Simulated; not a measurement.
An input for NbH₂

NbH₂ is taken as a randomly packed, unrelaxed cell, 3 atoms in the cell.

All numbers below come from an electronic-structure code, DFT, PBE, PAW, plane waves, scalar-relativistic.

```yaml
crystal:
  lattice:
    - [3.091699, -0.071035, 0.134034]
    - [0.877306, 3.212728, 0.063929]
    - [0.07502, -0.087147, 2.532066]
  atoms:
    - { symbol: Nb, position: [0.81509, 0.562557, 0.850615] }
    - { symbol: H, position: [0.081683, 0.907462, 0.332243] }
    - { symbol: H, position: [0.230037, 0.990401, 0.925032] }
hamiltonian:
  xc: pbe
  pseudopotentials: { kind: paw }
basis:
  ecutwfc: 420
kpoints:
  mp_grid: { grid: [7, 7, 9] }
scf:
  occupations: { method: fermi_dirac, width: 0.05 }
  lower_state_search: "off"
  algorithm: density_mixing
  max_iter: 100
  mixing: { algorithm: broyden, ndim: 8, beta: 2.0 }
output:
  forces: true
  stress: true
```

The run was started with:
```sh
dft run input.yaml --threads 2 --pin off --max-ram 5120MiB --backend cpu --events-out ev --progress --plain --runs-dir out
```

Machine: 2 threads of Arm Neoverse V1 (shared host).

Q: Does the program run this input?

A: No, it refuses it: invalid value for `scf.mixing.beta`: must be finite and in (0, 1]; got 2

Q: What has to change?

A: The setting at fault is “Broyden, β 2.0, history 8”: with the default settings (MSR1 mixing, preconditioner none) the same cell converges in 6 iterations, with no gap on the k-mesh. Changes that cure it: β lowered to 0.5 (6 iterations).
